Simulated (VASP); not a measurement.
# Y (an interface model) in VASP: a series of runs

One crystal, Y (an interface model), is run at these levels: PBE; tasks: relaxation of cell and atoms, single point.

Program: VASP 6.6.1. These are calculated values, not measurements. Logs are shortened: lines on timing, memory, paths and dates and some standing lists are left out, and cuts for length are marked.

## Step 1: The crystal as given

The cell holds a interface, 4 atoms: a = 3.635 Å, b = 3.635 Å, c = 11.348 Å, α = 90.00°, β = 90.00°, γ = 120.00°.

The cell was built by a generator and needn't be a form met in nature.

## Step 2: Relaxation of cell and atoms, PBE

The input, INCAR:

```
SYSTEM = Y
PREC     = Accurate       ! precision mode
ENCUT    = 230            ! plane-wave cutoff, eV
EDIFF    = 1E-6           ! SCF threshold, eV
ISMEAR   = 1              ! smearing method
SIGMA    = 0.1            ! smearing width, eV
LREAL    = .FALSE.        ! projectors in reciprocal space
LASPH    = .TRUE.         ! aspherical terms in the spheres
NELM     = 120            ! most SCF steps
ALGO     = Fast           ! electronic algorithm
ISIF     = 3              ! what is computed and relaxed
LWAVE    = .FALSE.        ! write WAVECAR
LCHARG   = .FALSE.        ! write CHGCAR
GGA      = PE             ! functional
IBRION   = 2              ! ionic algorithm
NSW      = 90             ! ionic steps
EDIFFG   = -0.01          ! ionic threshold
LATTICE_CONSTRAINTS= .FALSE. .FALSE. .TRUE.
KPAR     = 2
```

The input, KPOINTS:

```
regular mesh
0
G
  15 15 7
  0 0 0
```

The input, POSCAR:

```
Y
1.0
    3.6346286500      0.0000000000      0.0000000000
   -1.8173143300      3.1476807900      0.0000000000
    0.0000000000      0.0000000000     11.3481183500
Y
4
Direct
    0.0000000000      0.0000000000      0.0000000000
    0.3333330000      0.6666670000      0.2500000000
    0.6666670000      0.3333330000      0.5000000000
    0.3333330000      0.6666670000      0.7500000000
```

Potentials or basis: VASP PAW PBE potentials, release 64 (Y_sv).

Command:

```bash
> cat potpaw_PBE.64/Y_sv/POTCAR > POTCAR
> mpirun -np 2 vasp_std > vasp.out
```

OUTCAR:

```text
SYSTEM = Y
   PREC = Accurate
   ENCUT = 230
   EDIFF = 1E-6
   ISMEAR = 1
   LREAL = .FALSE.
   LASPH = .TRUE.
   NELM = 120
   ISIF = 3
   GGA = PE
   IBRION = 2
   NSW = 90
   EDIFFG = -0.01

 ion  position               nearest neighbor table
   1  0.000  0.000  0.000-   2 3.53   4 3.53   2 3.53   4 3.53   2 3.53   4 3.53
   2  0.333  0.667  0.250-   3 3.53   1 3.53   3 3.53   1 3.53   1 3.53   3 3.53
   3  0.667  0.333  0.500-   2 3.53   4 3.53   2 3.53   4 3.53   2 3.53   4 3.53
   4  0.333  0.667  0.750-   3 3.53   1 3.53   3 3.53   1 3.53   1 3.53   3 3.53

  LATTYP: Found a hexagonal cell.
 ALAT       =     3.6346286500
 C/A-ratio  =     3.1222222248

  Lattice vectors:

 A1 = (   3.6346286500,   0.0000000000,   0.0000000000)
 A2 = (  -1.8173143300,   3.1476807900,   0.0000000000)
 A3 = (   0.0000000000,   0.0000000000,  11.3481183500)

Analysis of symmetry for initial positions (statically):
=====================================================================
 Subroutine PRICEL returns:
 Original cell was already a primitive cell.

 Routine SETGRP: Setting up the symmetry group for a
 hexagonal supercell.

 Subroutine GETGRP returns: Found 24 space group operations
 (whereof 12 operations were pure point group operations)
 out of a pool of 24 trial point group operations.

The static configuration has the point symmetry D_3h.
 The point group associated with its full space group is D_6h.

Analysis of symmetry for dynamics (positions and initial velocities):
=====================================================================
 Subroutine PRICEL returns:
 Original cell was already a primitive cell.

 Routine SETGRP: Setting up the symmetry group for a
 hexagonal supercell.

 Subroutine GETGRP returns: Found 24 space group operations
 (whereof 12 operations were pure point group operations)
 out of a pool of 24 trial point group operations.

The dynamic configuration has the point symmetry D_3h.
 The point group associated with its full space group is D_6h.

 Subroutine INISYM returns: Found 24 space group operations
 (whereof 12 operations are pure point group operations),
 and found     1 'primitive' translations

----------------------------------------------------------------------------------------

                                     Primitive cell

  volume of cell :     129.8299

  direct lattice vectors                    reciprocal lattice vectors
     3.634628650  0.000000000  0.000000000     0.275131271  0.158847111  0.000000000
    -1.817314330  3.147680790  0.000000000     0.000000000  0.317694222  0.000000000
     0.000000000  0.000000000 11.348118350     0.000000000  0.000000000  0.088120336

  length of vectors
     3.634628650  3.634628692 11.348118350     0.317694226  0.317694222  0.088120336

  position of ions in fractional coordinates (direct lattice)
     0.000000000  0.000000000  0.000000000
     0.333333000  0.666667000  0.250000000
     0.666667000  0.333333000  0.500000000
     0.333333000  0.666667000  0.750000000

  ion indices of the primitive-cell ions
   primitive index   ion index
                 1           1
                 2           2
                 3           3
                 4           4

----------------------------------------------------------------------------------------

 KPOINTS: regular mesh

Automatic generation of k-mesh.
 Grid dimensions read from file:
 generate k-points for:   15   15    7

 Generating k-lattice:

  Cartesian coordinates                     Fractional coordinates (reciprocal lattice)
     0.018342085  0.010589807  0.000000000     0.066666667  0.000000000  0.000000000
     0.000000000  0.021179615  0.000000000     0.000000000  0.066666667  0.000000000
     0.000000000  0.000000000  0.012588619     0.000000000  0.000000000  0.142857143

  Length of vectors
     0.021179615  0.021179615  0.012588619

  Shift w.r.t. Gamma in fractional coordinates (k-lattice)
     0.000000000  0.000000000  0.000000000

 Subroutine IBZKPT returns following result:
 ===========================================

 Found    108 irreducible k-points:

 Following reciprocal coordinates:
            Coordinates               Weight
  0.000000  0.000000  0.000000      1.000000
  0.066667 -0.000000  0.000000      6.000000
  0.133333 -0.000000  0.000000      6.000000
  0.200000 -0.000000  0.000000      6.000000
  0.266667 -0.000000  0.000000      6.000000
  0.333333 -0.000000  0.000000      6.000000
[... 16 lines left out ...]
  0.333333  0.200000  0.000000     12.000000
  0.400000  0.200000  0.000000      6.000000
 [... further k-points ...]
   k-points           NKPTS =    108   k-points in BZ     NKDIM =    108   number of bands    NBANDS=     26
   number of dos      NEDOS =    301   number of ions     NIONS =      4
   total plane-waves  NPLWV =  18144
   dimension x,y,z NGX =    18 NGY =   18 NGZ =   56
   dimension x,y,z NGXF=    36 NGYF=   36 NGZF=  112
   ions per type =               4
   NGX,Y,Z   is equivalent  to a cutoff of   8.23,  8.23,  8.20 a.u.
   NGXF,Y,Z  is equivalent  to a cutoff of  16.47, 16.47, 16.41 a.u.
 SYSTEM =  Y
   PREC   = accura    normal or accurate (medium, high low for compatibility)
   ISTART =      0    job   : 0-new  1-cont  2-samecut
   ICHARG =      2    charge: 1-file 2-atom 10-const
   ISPIN  =      1    spin polarized calculation?
   LNONCOLLINEAR =      F non collinear calculations
   LSORBIT =      F    spin-orbit coupling
   LASPH  =      T    aspherical Exc in radial PAW
   ENCUT  =  230.0 eV  16.90 Ry    4.11 a.u.   4.49  4.49 14.03*2*pi/ulx,y,z
   NELM   =    120;   NELMIN=  2; NELMDL= -5     # of ELM steps
   EDIFF  = 0.1E-05   stopping-criterion for ELM
   LREAL  =      F    real-space projection
   EDIFFG = -.1E-01   stopping-criterion for IOM
   NSW    =     90    number of steps for IOM
   IBRION =      2    ionic relax: 0-MD 1-quasi-New 2-CG
   NFREE  =      1    steps in history (QN), initial steepest desc. (CG)
   ISIF   =      3    stress and relaxation
   ISYM   =      2    0-nonsym 1-usesym 2-fastsym
   POTIM  = 0.5000    time-step for ionic-motion
   TEBEG  =    0.0;   TEEND  =   0.0 temperature during run
   PSTRESS=    0.0 pullay stress
   NELECT =      44.0000    total number of electrons
   NUPDOWN=      -1.0000    fix difference up-down
   EMIN   =  10.00;   EMAX   =-10.00  energy-range for DOS
   EFERMI =   0.00;   METHOD = LEGACY
   ISMEAR =     1;   SIGMA  =   0.10  broadening in eV -4-tet -1-fermi 0-gaus
   EFERMI_NEDOS =   21; number of points for ismear=-14 and -15
   IALGO  =     68    algorithm
   IMIX   =      4    mixing-type and parameters
     AMIX     =   0.40;   BMIX     =  1.00
     AMIX_MAG =   1.60;   BMIX_MAG =  1.00
  volume/ion in A,a.u.               =      32.46       219.03
  Fermi-wavevector in a.u.,A,eV,Ry     =   1.141390  2.156915 17.725288  1.302772
  Thomas-Fermi vector in A             =   2.278091
   LORBIT       =      0    0 simple, 1 ext, 2 COOP (PROOUT), +10 PAW based schemes
   GGA     = PE    functional components
   LHFCALC =     F    Hartree Fock is set to
   AEXX    =    0.0000 exact exchange contribution
   IVDW    =     0    specifies the selected vdW correction
   LEPSILON=     F    determine dielectric tensor
   LRPA    =     F    only Hartree local field effects (RPA)
 conjugate gradient relaxation of ions
 non-spin polarized calculation
 RMM-DIIS sequential band-by-band and
 Methfessel and Paxton  Order N= 1 SIGMA  =   0.10
  energy-cutoff  :      230.00
  volume of cell :      129.83
 maximum number of plane-waves:      1055
 NGX is ok and might be reduce to    18
   NGX =  9   NGY =  9   NGZ = 29

--------------------------------------- Ionic step        1  -------------------------------------------

 number of electron      43.9999986 magnetization

 Free energy of the ion-electron system (eV)
  ---------------------------------------------------
  ext. energy  EPLUGINS =         0.00000000
  ---------------------------------------------------
  free energy    TOTEN  =       -25.63950370 eV

  energy without entropy =      -25.63921076  energy(sigma->0) =      -25.63940605

------------------------ aborting loop because EDIFF is reached ----------------------------------------

  FORCE on cell =-STRESS in cart. coord.  units (eV):
  Direction    XX          YY          ZZ          XY          YZ          ZX
  --------------------------------------------------------------------------------------
  -------------------------------------------------------------------------------------
  Total       -0.8899322     -0.8899322      0.6165913      0.0000000      0.0000000     -0.0000000
  in kB      -10.9822905    -10.9822908      7.6091020      0.0000000      0.0000000     -0.0000000
  external PRESSURE =      -4.7851598 kB  Pullay stress =       0.0000000 kB
[... 61 lines left out ...]
  energy  without entropy=      -25.6419688603  energy(sigma->0) =      -25.64210260

--------------------------------------- Ionic step        3  -------------------------------------------

 number of electron      43.9999998 magnetization

 Free energy of the ion-electron system (eV)
  ---------------------------------------------------
  ext. energy  EPLUGINS =         0.00000000
  ---------------------------------------------------
  free energy    TOTEN  =       -25.64224908 eV

  energy without entropy =      -25.64205356  energy(sigma->0) =      -25.64218391

 E-fermi :   3.0519     XC(G=0):  -9.4353

 val. band max:        3.0518297121   @ k =   0.3333   0.1333   0.0000
 cond. band min:       3.0544909898   @ k =   0.2667   0.2667   0.2857
 fundamental gap:      0.0026612777
 Fermi energy:         3.0518763453

 k-point     1 :       0.0000    0.0000    0.0000
  band No.  band energies     occupation
      1     -39.6303      2.00000
      2     -39.6004      2.00000
      3     -39.5855      2.00000
      4     -39.5556      2.00000
      5     -19.9161      2.00000
      6     -19.6399      2.00000
[... 685 lines left out ...]
     25       3.3364     -0.00043
     26       3.4991     -0.00000

 [... further k-points ...]
[... 5 lines left out ...]
  --------------------------------------------------------------------------------------
  -------------------------------------------------------------------------------------
  Total       -1.0322615     -1.0322615     -0.0018562      0.0000000      0.0000000     -0.0000000
  in kB      -12.6258272    -12.6258276     -0.0227035      0.0000000      0.0000000     -0.0000000
  external PRESSURE =      -8.4247861 kB  Pullay stress =       0.0000000 kB
[... 19 lines left out ...]
  FREE ENERGIE OF THE ION-ELECTRON SYSTEM (eV)
  ---------------------------------------------------
  free  energy   TOTEN  =       -25.6422490761 eV

  energy  without entropy=      -25.6420535634  energy(sigma->0) =      -25.64218391

 reached required accuracy - stopping structural energy minimisation
```

Wall time 2.9 min (2 MPI ranks of Intel Xeon Platinum 8488C (Sapphire Rapids), shared host); peak memory 0.21 GiB.

The run converged, but some of its settings lie outside the range that counts as converged, so its numbers aren't taken as properties of the crystal.

Results:

* Free energy: -25.6422 eV
* Relaxed volume: 32.75 Å³/atom
* Relaxed cell: a = 3.635 Å, b = 3.635 Å, c = 11.450 Å, α = 90.00°, β = 90.00°, γ = 120.00°
* Space group after relaxing (to 0.05 Å): P6_3/mmc (No. 194)
* Energy gained by relaxing: 0.7 meV/atom
* Ionic steps: 3
* Band gap on the k mesh: none (metal or under the smearing width)

Caveat: the cutoff is under 1.25 times the usual one of these potentials, so pressure, stress and relaxed cells hold a basis-set (Pulay) error.

## Step 3: Single point, PBE

This run uses another cell than the first one, of 32.75 Å³/atom, 1.009 times its volume.

The input, INCAR:

```
SYSTEM = Y
PREC     = Accurate       ! precision mode
ENCUT    = 230            ! plane-wave cutoff, eV
EDIFF    = 1E-6           ! SCF threshold, eV
ISMEAR   = 1              ! smearing method
SIGMA    = 0.1            ! smearing width, eV
LREAL    = .FALSE.        ! projectors in reciprocal space
LASPH    = .TRUE.         ! aspherical terms in the spheres
NELM     = 60             ! most SCF steps
ALGO     = Fast           ! electronic algorithm
ISIF     = 2              ! what is computed and relaxed
LWAVE    = .FALSE.        ! write WAVECAR
LCHARG   = .FALSE.        ! write CHGCAR
GGA      = PE             ! functional
NBANDS   = 30             ! bands
KPAR     = 2
```

KPOINTS is that of step 2.

The input, POSCAR:

```
Y                                       
1.0
    3.6346286500      0.0000000000      0.0000000000
   -1.8173143300      3.1476807900      0.0000000000
    0.0000000000      0.0000000000     11.4495846352
  Y             
     4
Direct
     0.0000000000000000    0.0000000000000000    0.0000000000000000
     0.3333330000000032    0.6666669999999968    0.2500000000000000
     0.6666669999999968    0.3333330000000032    0.5000000000000000
     0.3333330000000032    0.6666669999999968    0.7500000000000000
```

Potentials or basis: VASP PAW PBE potentials, release 64 (Y_sv).

Command:

```bash
> cat potpaw_PBE.64/Y_sv/POTCAR > POTCAR
> mpirun -np 2 vasp_std > vasp.out
```

It took 83 s on 2 MPI ranks of Intel Xeon Platinum 8488C (Sapphire Rapids), shared host; peak memory 0.21 GiB.

Results (log left out):

```
Free energy            : -25.6455 eV
Band gap on the k mesh : none (metal or under the smearing width)
```

Levels at points of the mesh, in eV from the Fermi level:
```
           k point  band 18  band 19  band 20  band 21  band 22  band 23  band 24  band 25  band 26  band 27
(0.00, 0.00, 0.00)    -3.27    -3.26    -1.88     0.85     0.85     0.92     1.56     1.56     1.60     1.60
```

Caveat: the cutoff is under 1.25 times the usual one of these potentials, so pressure, stress and relaxed cells hold a basis-set (Pulay) error.
